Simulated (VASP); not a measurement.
# C₆₂N: zero-field splitting by spin-spin coupling

C₆₂N, defect, 63 atoms in the cell. PBE, spin-spin zero-field splitting; PAW potentials C, N (PBE set).

Spin moment (muB): 2.

## Input

INCAR.step1:
```
SYSTEM = C62N
  ALGO = Normal
  EDIFF = 1E-6
  EDIFFG = -0.01
  ENCUT = 450
  GGA = PE
  IBRION = 2
  ISMEAR = 0
  ISPIN = 2
  ISYM = 0
  LASPH = .True.
  LCHARG = .False.
  LMAXMIX = 4
  LORBIT = 11
  LREAL = Auto
  LWAVE = .True.
  MAGMOM = 0.0317 0.0317 0.0317 0.0317 0.0317 0.0317 0.0317 0.0317 0.0317 0.0317 0.0317 0.0317 0.0317 0.0317 0.0317 0.0317 0.0317 0.0317 0.0317 0.0317 0.0317 0.0317 0.0317 0.0317 0.0317 0.0317 0.0317 0.0317 0.0317 0.0317 0.0317 0.0317 0.0317 0.0317 0.0317 0.0317 0.0317 0.0317 0.0317 0.0317 0.0317 0.0317 0.0317 0.0317 0.0317 0.0317 0.0317 0.0317 0.0317 0.0317 0.0317 0.0317 0.0317 0.0317 0.0317 0.0317 0.0317 0.0317 0.0317 0.0317 0.0317 0.0317 0.0317
  NBANDS = 150
  NELECT = 254.0
  NELM = 200
  NSW = 80
  NUPDOWN = 2
  PREC = Accurate
  SIGMA = 0.01
```

INCAR.step2, as INCAR.step1 but for:
```
- EDIFFG = -0.01
- IBRION = 2
- ISYM = 0
- LASPH = .True.
- LCHARG = .False.
- LREAL = Auto
- LWAVE = .True.
- NSW = 80
+ LREAL = False
+ LASPH = True
+ LWAVE = False
+ LCHARG = False
+ ISYM = 3
+ LDMATRIX = True
+ PRECFOCK = Fast
```

KPOINTS:
```
k-points
0
Gamma
  1 1 1
```

POSCAR.step1:
```
C62N
1.0
    7.1400000000      0.0000000000      0.0000000000
    0.0000000000      7.1400000000      0.0000000000
    0.0000000000      0.0000000000      7.1400000000
C N
62 1
Direct
    0.0016477700      0.2509531000      0.2505358500
    0.1242106800      0.3730644700      0.3763298700
    0.2513535700     -0.0001970700      0.2507589400
    0.3760944600      0.1261641200      0.3762904500
    0.2493618800      0.2521218100     -0.0017459300
    0.3762069000      0.3756917800      0.1262235600
    0.0026316600      0.0020790600      0.4983961100
    0.1226349100      0.1261441000      0.6235784100
   -0.0000173700      0.2511760900      0.7476977600
    0.1220448500      0.3753631600      0.8750621700
    0.2496557400      0.0000539700      0.7487948000
    0.3728802600      0.1247665900      0.8736390600
    0.2476982100      0.2507082400      0.4999140100
    0.3755693700      0.3736144300      0.6240783500
   -0.0013992200      0.4987582000      0.0002736800
    0.1239034000      0.6254986900      0.1254758500
    0.0028363600      0.7480493200      0.2512435600
    0.1248746700      0.8749803500      0.3729693800
    0.2493554700      0.5010408900      0.2498844800
    0.3751135200      0.6245928300      0.3766170400
    0.2499699300      0.7469181900     -0.0009692900
    0.3722425800      0.8704461600      0.1242575400
    0.0018677300      0.5000659900      0.4983577800
    0.1236824900      0.6265834900      0.6252207700
    0.0000672300      0.7499251200      0.7500537800
    0.1261280200      0.8757739000      0.8753021100
    0.2485394000      0.5007158400      0.7490416700
    0.3765320000      0.6232198200      0.8748072500
    0.2499896900      0.7481447500      0.5024117200
    0.3770453900      0.8743507200      0.6260808400
    0.5005303600     -0.0036604500      0.0003507000
    0.6249140800      0.1251165500      0.1234917700
    0.4996227600      0.2497503400      0.2516640000
    0.6254683900      0.3749922200      0.3771414100
    0.7492223400     -0.0005454200      0.2474555300
    0.8771976300      0.1263506100      0.3762841000
    0.7509368300      0.2501542700      0.0003018100
    0.8746470500      0.3747148500      0.1250760600
    0.5021174100      0.0007782700      0.4999181200
    0.6241885300      0.1241106500      0.6272446800
    0.5007096500      0.2500946100      0.7495151500
    0.6234467000      0.3749063600      0.8762236100
    0.7494502300     -0.0003182700      0.7496904300
    0.8751534900      0.1227688900      0.8746703100
    0.7488033700      0.2512389100      0.4989207300
    0.8758081900      0.3771350700      0.6245607900
    0.4991574600      0.5002681100     -0.0000028400
    0.6236083800      0.6256455500      0.1278228500
    0.4996385000      0.7497158600      0.2485365100
    0.6254469000      0.8732535300      0.3734496800
    0.7517922500      0.4987318600      0.2515145100
    0.8771349600      0.6253632000      0.3757750600
    0.7527342500      0.7497244700     -0.0008305400
    0.8731047200      0.8750584100      0.1270716300
    0.5013439700      0.4986805400      0.4988020000
    0.6242938800      0.6254093400      0.6247124500
    0.5003003600      0.7504156000      0.7495815500
    0.6249437300      0.8752893500      0.8748824000
    0.7507052100      0.5026202700      0.7508290900
    0.8750781700      0.6226384900      0.8755433600
    0.7472735600      0.7480265600      0.5011969700
    0.8759891200      0.8747900000      0.6226050300
    0.1244799000      0.1240493900      0.1258919300
```

Commands (each step's output is kept before the next begins):
```
cat potpaw_PBE.64/C/POTCAR potpaw_PBE.64/N/POTCAR > POTCAR
cp INCAR.step1 INCAR
cp POSCAR.step1 POSCAR
mpirun -np 8 vasp_gam > vasp.out
cp CONTCAR POSCAR
rm WAVECAR CHG
cp INCAR.step2 INCAR
mpirun -np 8 vasp_gam > vasp.out
```

## Result

- D (MHz): 2989
- D (cm^-1): 0.100
- E (MHz): 0

Limits: The spin-orbit part of D isn't included; other total spins weren't compared; the defect repeats every 7.1 Å, so neighbours still act on it.

VASP 6.6.1 took 177 s on 8 cores (AMD EPYC 7R13 (Zen 3)), a shared host.
